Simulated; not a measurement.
# The perfect zigzag graphene nanoribbon (N = 5, H edges), part 3 of 4

What gap, if any, does the zigzag graphene nanoribbon (N = 5, H edges) have, and how does it change with the functional and under strain?

DFT PBE, plane waves, PAW; relaxation of a wire's period (the session's first sound run).

So far, band gap (eV): step 3 (the perfect wire, PBE) 0.508; step 4 (LDA PBE, band structure, k-mesh 1×1×25) 0.281; step 5 (PBEsol PBE, band structure, k-mesh 1×1×25) 0.438.

## (6) Another level of theory, level r2SCAN, cutoff 500 eV

This step: DFT r2SCAN, plane waves, PAW; bands of a perfect wire at the PBE geometry.

The atoms stay at the PBE geometry and the functional changes. r2SCAN also reads the kinetic-energy density; it often gives larger moments and wider gaps than PBE, at a higher cost. Against the first PBE run of this kind, the cutoff is 500 eV against 420 and the mesh along the wire has 25 points against 33.

The input, input.yaml:

```yaml
crystal:
  lattice:
    - [18.37, 0.0, 0.0]
    - [0.0, 7.0, 0.0]
    - [0.0, 0.0, 2.4633646388]
  atoms:
    - { symbol: H, position: [0.189149053, 0.5, 0.0] }
    - { symbol: C, position: [0.248602659, 0.5, 0.0], spin: 0.05 }
    - { symbol: C, position: [0.402733653, 0.5, 0.0] }
    - { symbol: C, position: [0.480711588, 0.5, 0.0] }
    - { symbol: C, position: [0.635725321, 0.5, 0.0] }
    - { symbol: C, position: [0.714301056, 0.5, 0.0] }
    - { symbol: C, position: [0.285698981, 0.5, 0.5] }
    - { symbol: C, position: [0.364274623, 0.5, 0.5] }
    - { symbol: C, position: [0.519288273, 0.5, 0.5] }
    - { symbol: C, position: [0.597266243, 0.5, 0.5] }
    - { symbol: C, position: [0.751397438, 0.5, 0.5], spin: -0.05 }
    - { symbol: H, position: [0.810851112, 0.5, 0.5] }
magnetization:
  spin_polarized: true
kpoints:
  mp_grid: { grid: [1, 1, 25] }
  band_path: { path: ["Γ", Z], npoints: 50 }
scf:
  occupations: { method: fermi_dirac, width: 0.05 }
hamiltonian:
  xc: r2scan
```

The run is started by

```sh
$ dft run input.yaml --threads 8 --pin off --max-ram 16384MiB --backend cpu --events-out ev --progress --plain --runs-dir out
```

Numbers of over 12 decimals in the logs are rounded to 6 here.

Output:

```text
[...]
Crystal: 12 atoms, lattice volume = 316.764 Å³
Basis set: ecut = 500 eV, 8095 PW (Γ), exchange–correlation on 540×216×72 points (64 copies of the dense FFT grid, shifted against one another)
Bands: 34, of which v1, the nominal top of the filled ones, is band 21 counted from 1 (20 counted from 0)
Symmetry: 4 space group operations
[...]
k-points: 13 of 25
[...]
k-point 0 ↑: bands = [... 17 lower, -5.1779, -4.3631, -4.3159, -3.9511, 1.9045, 2.5330, 2.8715, 3.0656, ... 9 higher]
  k-point 1 ↑: bands = [... 17 lower, -5.3074, -4.4837, -4.3553, -3.9153, 1.8974, 2.5698, 2.9092, 3.1032, ... 9 higher]
  k-point 2 ↑: bands = [... 17 lower, -5.2341, -4.8179, -4.4790, -3.8079, 1.8716, 2.6796, 3.0224, 3.2157, ... 9 higher]
  k-point 12 ↓: bands = [... 17 lower, -3.4194, -3.1449, -3.1294, -1.6362, -0.1322, 1.2933, 1.5183, 1.7467, ... 9 higher]
[key lines of the parts left out:]
SCF converged after 19 iterations
Magnetization: -0.0000 μB (21.0000 up, 21.0000 down)
Free energy (F): -2547.962451 eV
Fermi energy:    -0.786170 eV
```

Run time: 41 s. Hardware: 8 threads of Arm Neoverse V1, shared host; peak memory 1.7 GiB; 5.4 min of CPU time.

Electronic bands along the path, in eV, zero at the Fermi level:

```
  point  up 20  up 21  up 22  up 23  down 20  down 21  down 22  down 23
      Γ  -3.53  -3.16   2.69   3.32    -3.53    -3.16     2.69     3.32
halfway  -3.27  -1.80   1.93   3.58    -3.27    -1.80     1.93     3.58
      Z  -2.43  -0.86   0.66   2.19    -2.43    -0.86     0.66     2.19
```

The gap is 1.11 eV, against 0.508 eV under PBE at the relaxed period, with an absolute moment of 1.46 μB a cell.

## (7) Levels at the same atoms, level PBE, no spin, cutoff 420 eV

This step: DFT PBE, plane waves, PAW; bands of a perfect wire at the PBE geometry.

The same atoms without spin show what the magnetic order does to the bands. Against the first PBE run of this kind, the mesh along the wire has 25 points against 33.

input.yaml, as its differences from that of step 6:

```diff
@@ -7,3 +7,3 @@
     - { symbol: H, position: [0.189149053, 0.5, 0.0] }
-    - { symbol: C, position: [0.248602659, 0.5, 0.0], spin: 0.05 }
+    - { symbol: C, position: [0.248602659, 0.5, 0.0] }
     - { symbol: C, position: [0.402733653, 0.5, 0.0] }
@@ -16,6 +16,4 @@
     - { symbol: C, position: [0.597266243, 0.5, 0.5] }
-    - { symbol: C, position: [0.751397438, 0.5, 0.5], spin: -0.05 }
+    - { symbol: C, position: [0.751397438, 0.5, 0.5] }
     - { symbol: H, position: [0.810851112, 0.5, 0.5] }
-magnetization:
-  spin_polarized: true
 kpoints:
@@ -26,2 +24,2 @@
 hamiltonian:
-  xc: r2scan
+  xc: pbe
```

Output:

```text
Warning: the atoms were moved onto the symmetric positions of the space group found under crystal.symmetry.tolerance 1.0e-5 (fractional; no operation is sought that the atoms, as they stand in a round, miss by more than twice it, and no atom is moved by as much as it), and the run uses the moved positions. Before a round's move an operation carried an atom to 3.03e-6 Å from where it should land, the largest such dist [...]
[...]
--- Band table (eV; the first three rows and the last of 13) ---
  k-point 0: bands = [... 17 lower, -4.8989, -4.1531, -4.1051, -3.7886, 1.6693, 2.0340, 2.3890, 2.5360, ... 8 higher]
  k-point 1: bands = [... 17 lower, -5.0210, -4.2663, -4.1423, -3.7545, 1.6628, 2.0695, 2.4262, 2.5722, ... 8 higher]
  k-point 2: bands = [... 17 lower, -4.9765, -4.5808, -4.2590, -3.6527, 1.6393, 2.1755, 2.5379, 2.6801, ... 8 higher]
  k-point 12: bands = [... 17 lower, -3.2774, -3.0305, -3.0103, -0.9017, -0.8719, 1.1120, 1.3113, 1.5430, ... 8 higher]
[key lines of the parts left out:]
SCF converged after 9 iterations
Free energy (F): -2540.703490 eV
Fermi energy:    -0.859298 eV
```

Wall time 4.3 s (8 threads); peak memory 0.88 GiB.

Electronic bands along the path, in eV, zero at the Fermi level:

```
  point  band 18  band 19  band 20  band 21  band 22  band 23  band 24  band 25
      Γ    -4.04    -3.29    -3.25    -2.93     2.53     2.89     3.25     3.40
halfway    -4.80    -4.28    -3.00    -1.63     1.81     3.36     4.24     4.72
      Z    -2.47    -2.25    -2.25    -0.03    -0.03     2.07     2.07     2.62
```

Bands cross the Fermi level, where there was a gap of 0.508 eV under PBE at the relaxed period.

## (8) Comparing the runs

Times are for 8 threads of Arm Neoverse V1, shared host. Results by setting:

```
no.         level  band gap (eV)   time  memory (GiB)
  1           LDA          0.281   20 s           1.1
  2        PBEsol          0.438   18 s           1.1
  3        r2SCAN           1.11   41 s           1.7
  4  PBE, no spin              0  4.3 s          0.88
```

## (9) Strain along the wire, period over the relaxed period 0.97, k-mesh 1×1×26

This step: DFT PBE, plane waves, PAW; relaxation at a fixed period.

The period is set to 0.97 times the relaxed one and the atoms relax within it: strain changes bond lengths and angles, which shifts the bands against each other. Against the first PBE run of this kind, the mesh along the wire has 26 points against 33.

The cell differs from the one that the last finished run ended in (c 2.463 → 2.389 Å).

The input, input.yaml:

```yaml
crystal:
  lattice:
    - [18.37, 0.0, 0.0]
    - [0.0, 7.0, 0.0]
    - [0.0, 0.0, 2.3894636996]
  atoms:
    - { symbol: H, position: [0.189149053, 0.5, 0.0] }
    - { symbol: C, position: [0.248602659, 0.5, 0.0], spin: 0.05 }
    - { symbol: C, position: [0.402733653, 0.5, 0.0] }
    - { symbol: C, position: [0.480711588, 0.5, 0.0] }
    - { symbol: C, position: [0.635725321, 0.5, 0.0] }
    - { symbol: C, position: [0.714301056, 0.5, 0.0] }
    - { symbol: C, position: [0.285698981, 0.5, 0.5] }
    - { symbol: C, position: [0.364274623, 0.5, 0.5] }
    - { symbol: C, position: [0.519288273, 0.5, 0.5] }
    - { symbol: C, position: [0.597266243, 0.5, 0.5] }
    - { symbol: C, position: [0.751397438, 0.5, 0.5], spin: -0.05 }
    - { symbol: H, position: [0.810851112, 0.5, 0.5] }
magnetization:
  spin_polarized: true
kpoints:
  mp_grid: { grid: [1, 1, 26] }
  band_path: { path: ["Γ", Z], npoints: 50 }
scf:
  occupations: { method: fermi_dirac, width: 0.05 }
hamiltonian:
  xc: pbe
relax:
  max_steps: 40
  f_tol: 0.02
output:
  stress: true
```

Output:

```text
Warning: output.stress: scf.convergence.dr2_threshold = 1e-7 eV (the SCF's general default) is looser than the 1.2e-9 eV advised for a printed stress (1e-10 eV for each atom of the cell: 12). What an SCF threshold leaves in a stress goes as its square root, and in the free energy as the threshold itself, and one threshold admits the most on a small cell: [figures from the program's tests cut] Every solve of this run  [...]
[...]
Crystal: 12 atoms, lattice volume = 307.261 Å³
Basis set: ecut = 420 eV, 5949 PW (Γ), exchange–correlation on 250×96×32 points (8 copies of the dense FFT grid, shifted against one another)
Bands: 34, of which v1, the nominal top of the filled ones, is band 21 counted from 1 (20 counted from 0)
Symmetry: 4 space group operations
[...]
k-points: 14 of 26
[...]
Starting moments: Σ|m| = 0.1 μB on 2 of 12 sites
[...]
SCF iter   1: F=—  HF=-2548.251997 eV  |F-HF|=—  |Δ(HF+E_count)|=         —  Δρ=3.98e-2 (↑3.98e-2 ↓3.98e-2)  dr2=1.94e1  dr2_m=1.26e-3  M=0.000 μB ∫|m|=0.109 μB  β_m=1.00  ethr=3.10e-3  ⟨swp⟩=7.3  Hψ=5138  notcnv=0  defer=42
[...]
SCF iter  14: F=-2540.443335 eV  HF=-2540.443335 eV  |F-HF|=1.53e-9  |Δ(HF+E_count)|=   5.02e-8  Δρ=1.21e-6 (↑1.20e-6 ↓1.21e-6)  dr2=5.50e-9  dr2_m=3.33e-9  M=0.000 μB ∫|m|=0.723 μB  ethr=2.57e-11  ⟨swp⟩=2.5  Hψ=1714  notcnv=0
SCF 1 converged in 14 iterations: F = -2540.443335 eV  dr2 = 5.50e-9
[...]
relax step   1: F+E_penalty+E_count = -2540.44333488 eV  Δ(F+E_penalty+E_count) = +0.000e0 eV  max|allowed force component| = 7.071e-1 eV/Å  Δτ_max = 0.0000 Å  (14 SCF iters, dr2 threshold 1.00e-5 eV, accepted)
[...]
SCF iter   7: F=-2540.461887 eV  HF=-2540.461887 eV  |F-HF|=4.93e-7  |Δ(HF+E_count)|=   1.74e-7  Δρ=6.44e-6 (↑6.44e-6 ↓4.26e-6)  dr2=6.33e-7  dr2_m=4.48e-8  M=-0.000 μB ∫|m|=0.727 μB  ethr=6.26e-9  ⟨swp⟩=2.0  Hψ=2269  notcnv=0
SCF 2 converged in 7 iterations: F = -2540.461887 eV  dr2 = 6.33e-7
[...]
relax step   2: F+E_penalty+E_count = -2540.46188669 eV  Δ(F+E_penalty+E_count) = -1.855e-2 eV  max|allowed force component| = 3.281e-1 eV/Å  Δτ_max = 0.0228 Å  (7 SCF iters, dr2 threshold 3.12e-5 eV, accepted)
SCF iter   1: F=—  HF=-2540.466602 eV  |F-HF|=—  |Δ(HF+E_count)|=         —  Δρ=5.22e-4 (↑5.22e-4 ↓5.22e-4)  dr2=1.67e-3  dr2_m=3.07e-5  M=-0.000 μB ∫|m|=0.732 μB  β_m=0.30  ethr=3.96e-5  ⟨swp⟩=3.5  Hψ=2431  notcnv=0  defer=172
[...]
SCF iter   9: F=-2540.466048 eV  HF=-2540.466048 eV  |F-HF|=3.05e-9  |Δ(HF+E_count)|=   3.48e-8  Δρ=1.04e-6 (↑9.28e-7 ↓1.04e-6)  dr2=5.99e-9  dr2_m=2.00e-9  M=0.000 μB ∫|m|=0.737 μB  ethr=1.50e-11  ⟨swp⟩=1.0  Hψ=2920  notcnv=0
SCF 3 converged in 9 iterations: F = -2540.466048 eV  dr2 = 5.99e-9
[...]
relax step   3: F+E_penalty+E_count = -2540.46604799 eV  Δ(F+E_penalty+E_count) = -4.161e-3 eV  max|allowed force component| = 3.762e-2 eV/Å  Δτ_max = 0.0089 Å  (9 SCF iters, dr2 threshold 6.73e-6 eV, accepted)
[...]
relax step   4: F+E_penalty+E_count = -2540.46605802 eV  Δ(F+E_penalty+E_count) = -1.003e-5 eV  max|allowed force component| = 2.156e-2 eV/Å  Δτ_max = 0.0029 Å  (9 SCF iters, accepted)
SCF iter   1: F=—  HF=-2540.466240 eV  |F-HF|=—  |Δ(HF+E_count)|=         —  Δρ=1.14e-4 (↑1.14e-4 ↓1.14e-4)  dr2=9.38e-5  dr2_m=7.97e-7  M=-0.000 μB ∫|m|=0.736 μB  β_m=0.30  ethr=2.59e-6  ⟨swp⟩=2.3  Hψ=2039  notcnv=0  defer=172
[...]
SCF iter   8: F=-2540.466094 eV  HF=-2540.466094 eV  |F-HF|=8.19e-11  |Δ(HF+E_count)|=   1.12e-9  Δρ=2.15e-7 (↑2.01e-7 ↓2.15e-7)  dr2=9.66e-11  dr2_m=9.54e-11  M=0.000 μB ∫|m|=0.736 μB  ethr=4.41e-12  ⟨swp⟩=1.1  Hψ=2402  notcnv=0
SCF 5 converged in 8 iterations: F = -2540.466094 eV  dr2 = 9.66e-11
relax step   5: F+E_penalty+E_count = -2540.46609379 eV  Δ(F+E_penalty+E_count) = -3.577e-5 eV  max|allowed force component| = 3.852e-4 eV/Å  Δτ_max = 0.0015 Å  (8 SCF iters, accepted)
[...]
the band table was solved once a step of the walk had ended and its energy, with any forces and stress, was formed, with the checks that follow a solve (6867 applications of the Hamiltonian). They found nothing against the state; the energy, forces and stress were not computed again (output.eigenvalues in the input reference)
[...]
SCF converged after 8 iterations
Magnetization: 0.0000 μB (21.0000 up, 21.0000 down)
Absolute magnetization: 0.7364 μB (∫|ρ↑−ρ↓|, with the PAW one-centre terms)
[...]
Per-site moments (μB) at R_I (Å): [(-0.00193817, 0.449937), (0.049343, 0.449937), (-0.011164, 0.575348), (0.011105, 0.575775), (-0.024347, 0.575348), (0.019728, 0.570682), (-0.019728, 0.570682), (0.024347, 0.575348), (-0.011105, 0.575775), (0.011164, 0.575348), (-0.049343, 0.449937), (0.00193817, 0.449937)]
Free energy (F): -2540.466094 eV
[...]
Internal energy: -2540.465033 eV  (E = F + TS)
E sigma→0 (E₀):  -2540.465563 eV
Entropy (-TS):   -0.001061 eV (-0.088 meV/atom)
Fermi energy:    -0.593451 eV
[...]
--- Forces (eV/Å), atoms counted from 1 ---
  atom   1  H      0.00011898     0.00000000     0.00000000
  atom   2  C     -0.00009119     0.00000000     0.00000000
  atom   3  C      0.00038568     0.00000000     0.00000000
  atom   4  C      0.00001070     0.00000000     0.00000000
  atom   5  C     -0.00003325     0.00000000     0.00000000
  atom   6  C     -0.00014084     0.00000000     0.00000000
  atom   7  C      0.00015201     0.00000000     0.00000000
  atom   8  C      0.00003282     0.00000000     0.00000000
  atom   9  C     -0.00003740     0.00000000     0.00000000
  atom  10  C     -0.00038035     0.00000000     0.00000000
  atom  11  C      0.00008436     0.00000000     0.00000000
  atom  12  H     -0.00009619     0.00000000     0.00000000
  max |Σ_I F_I| component: 5.32e-6 eV/Å
--- Stress (GPa, compression-positive) ---
        0.001421       0.000000       0.000000
        0.000000       0.112503       0.000000
        0.000000       0.000000       9.481506
  P = ⅓ Tr σ = 3.1985 GPa (31.985 kbar)
--- Band table (eV; the first three rows and the last of 28) ---
  k-point 0 ↑: bands = [... 17 lower, -4.3803, -4.1535, -3.8805, -3.6518, 1.8019, 2.0721, 2.4574, 2.5957, ... 9 higher]
  k-point 1 ↑: bands = [... 17 lower, -4.5086, -4.1785, -3.8467, -3.7687, 1.8020, 2.1071, 2.4945, 2.6317, ... 9 higher]
  k-point 2 ↑: bands = [... 17 lower, -4.8583, -4.2714, -4.1000, -3.7459, 1.7983, 2.2118, 2.6060, 2.7389, ... 9 higher]
  k-point 13 ↓: bands = [... 17 lower, -3.0235, -2.8391, -2.8118, -0.9755, -0.3104, 1.4761, 1.4869, 2.0064, ... 9 higher]
--- Relaxed structure (5 steps of the walk, 5 accepted, 0 SCFs on fresh bases) ---
  F+E_penalty+E_count = -2540.46609379 eV   max|allowed force component| = 3.852e-4 eV/Å
  atoms:
    - { symbol: H, position: [0.187444, 0.5, 0.0] }
    - { symbol: C, position: [0.246821, 0.5, 0.0] }
    - { symbol: C, position: [0.402438, 0.5, 0.0] }
    - { symbol: C, position: [0.480355, 0.5, 0.0] }
    - { symbol: C, position: [0.636743, 0.5, 0.0] }
    - { symbol: C, position: [0.715205, 0.5, 0.0] }
    - { symbol: C, position: [0.284795, 0.5, 0.500000] }
    - { symbol: C, position: [0.363257, 0.5, 0.500000] }
    - { symbol: C, position: [0.519645, 0.5, 0.500000] }
    - { symbol: C, position: [0.597562, 0.5, 0.500000] }
    - { symbol: C, position: [0.753179, 0.5, 0.500000] }
    - { symbol: H, position: [0.812556, 0.5, 0.500000] }
```

It took 32 s on 8 threads; peak memory 1.1 GiB; 4.1 min of CPU time.

Step by step:

```
step  energy less that of the first step (eV)  largest force component (eV/Å)
   1                                   0.0000                          0.7071
   2                                  -0.0186                          0.3281
   3                                  -0.0227                          0.0376
   4                                  -0.0227                          0.0216
   5                                  -0.0228                          0.0004
```

Forces are held to the 4 operations that the run works with; a distortion that breaks them can't arise in this run.

The atoms that moved most (Å):

```
atom      dx     dy     dz  length
  C2  -0.033  0.000  0.000   0.033
 C11   0.033  0.000  0.000   0.033
  H1  -0.031  0.000  0.000   0.031
 H12   0.031  0.000  0.000   0.031
  C5   0.019  0.000  0.000   0.019
  C8  -0.019  0.000  0.000   0.019
  C7  -0.017  0.000  0.000   0.017
  C6   0.017  0.000  0.000   0.017
```

Final coordinates:

```xyz
12
Lattice="18.3700 0.0000 0.0000 0.0000 7.0000 0.0000 0.0000 0.0000 2.3895" Properties=species:S:1:pos:R:3
H     3.4434    3.5000    0.0000
C     4.5341    3.5000    0.0000
C     7.3928    3.5000    0.0000
C     8.8241    3.5000    0.0000
C    11.6970    3.5000    0.0000
C    13.1383    3.5000    0.0000
C     5.2317    3.5000    1.1947
C     6.6730    3.5000    1.1947
C     9.5459    3.5000    1.1947
C    10.9772    3.5000    1.1947
C    13.8359    3.5000    1.1947
H    14.9266    3.5000    1.1947
```

This step gave:

- energy at zero smearing: -2540.4656 eV
- absolute moment: 0.7364 μB
- band gap: 0.479 eV

The electronic bands at the labelled points (eV, zero at the Fermi level):

```
  point  up 20  up 21  up 22  up 23  down 20  down 21  down 22  down 23
      Γ  -3.29  -3.06   2.40   2.67    -3.29    -3.06     2.40     2.67
halfway  -3.24  -1.89   1.89   3.44    -3.24    -1.89     1.89     3.44
      Z  -2.22  -0.38   0.28   2.07    -2.22    -0.38     0.28     2.07
```

The gap is 0.479 eV, against 0.508 eV under PBE at the relaxed period, with an absolute moment of 0.74 μB a cell.

## (10) Strain along the wire, period over the relaxed period 1.03, k-mesh 1×1×24

The period is set to 1.03 times the relaxed one and the atoms relax within it: strain changes bond lengths and angles, which shifts the bands against each other. Against the first PBE run of this kind, the mesh along the wire has 24 points against 33.

The cell differs from the one that the last finished run ended in (c 2.389 → 2.537 Å).

input.yaml, as its differences from that of step 9:

```diff
@@ -4,3 +4,3 @@
     - [0.0, 7.0, 0.0]
-    - [0.0, 0.0, 2.3894636996]
+    - [0.0, 0.0, 2.537265578]
   atoms:
@@ -21,3 +21,3 @@
 kpoints:
-  mp_grid: { grid: [1, 1, 26] }
+  mp_grid: { grid: [1, 1, 24] }
   band_path: { path: ["Γ", Z], npoints: 50 }
```

Output:

```text
[...]
Crystal: 12 atoms, lattice volume = 326.267 Å³
Basis set: ecut = 420 eV, 6391 PW (Γ), exchange–correlation on 250×96×36 points (8 copies of the dense FFT grid, shifted against one another)
Bands: 34, of which v1, the nominal top of the filled ones, is band 21 counted from 1 (20 counted from 0)
[...]
- { symbol: C, position: [0.634859, 0.5, 0.0] }
    - { symbol: C, position: [0.713482, 0.5, 0.0] }
    - { symbol: C, position: [0.286518, 0.5, 0.5] }
    - { symbol: C, position: [0.365141, 0.5, 0.5] }
    - { symbol: C, position: [0.519003, 0.5, 0.5] }
    - { symbol: C, position: [0.596980, 0.5, 0.5] }
    - { symbol: C, position: [0.749836, 0.5, 0.5] }
    - { symbol: H, position: [0.809336, 0.5, 0.5] }
[key lines of the parts left out:]
SCF converged after 8 iterations
Magnetization: -0.0000 μB (21.0000 up, 21.0000 down)
Free energy (F): -2540.492277 eV
Fermi energy:    -1.025410 eV
P = ⅓ Tr σ = -2.6768 GPa (-26.768 kbar)
```

It took 30 s on 8 threads; peak memory 1.1 GiB; 3.9 min of CPU time.

Relaxation path:

```
step  energy less that of the first step (eV)  largest force component (eV/Å)
   1                                   0.0000                          0.5100
   2                                  -0.0123                          0.1896
   3                                  -0.0137                          0.0201
   4                                  -0.0137                          0.0008
```

The run keeps the 4 symmetry operations that it works with, so distortions that break them were not tested.

The atoms that moved most (Å):

```
atom      dx     dy     dz  length
 C11  -0.029  0.000  0.000   0.029
  C2   0.029  0.000  0.000   0.029
 H12  -0.028  0.000  0.000   0.028
  H1   0.028  0.000  0.000   0.028
  C8   0.016  0.000  0.000   0.016
  C5  -0.016  0.000  0.000   0.016
  C6  -0.015  0.000  0.000   0.015
  C7   0.015  0.000  0.000   0.015
```

The relaxed structure:

```xyz
12
Lattice="18.3700 0.0000 0.0000 0.0000 7.0000 0.0000 0.0000 0.0000 2.5373" Properties=species:S:1:pos:R:3
H     3.5025    3.5000    0.0000
C     4.5955    3.5000    0.0000
C     7.4035    3.5000    0.0000
C     8.8359    3.5000    0.0000
C    11.6624    3.5000    0.0000
C    13.1067    3.5000    0.0000
C     5.2633    3.5000    1.2686
C     6.7076    3.5000    1.2686
C     9.5341    3.5000    1.2686
C    10.9665    3.5000    1.2686
C    13.7745    3.5000    1.2686
H    14.8675    3.5000    1.2686
```

Numbers from this step:

```yaml
energy_at_zero_smearing: -2540.4919 eV
absolute_moment: 0.9042 μB
band_gap: 0.536 eV
```

Electronic bands along the path, in eV, zero at the Fermi level:

```
  point  up 20  up 21  up 22  up 23  down 20  down 21  down 22  down 23
      Γ  -3.05  -2.60   2.57   2.99    -3.05    -2.60     2.57     2.99
halfway  -2.82  -1.40   1.69   3.22    -2.82    -1.40     1.69     3.22
      Z  -2.27  -0.48   0.29   2.05    -2.27    -0.47     0.29     2.05
```

The gap is 0.536 eV, against 0.508 eV under PBE at the relaxed period, with an absolute moment of 0.90 μB a cell.

(Continued in part 4 of 4.)

[Logs are printed without paths, hosts, clocks, repeated set-up lines and the standing remarks that a program may print on its own settings, such as how far it seeks lower states.]

[Hosts, paths, dates, database ids (printed as entryN), source tags and the programs' standing remarks are cut or masked in the printed files.]
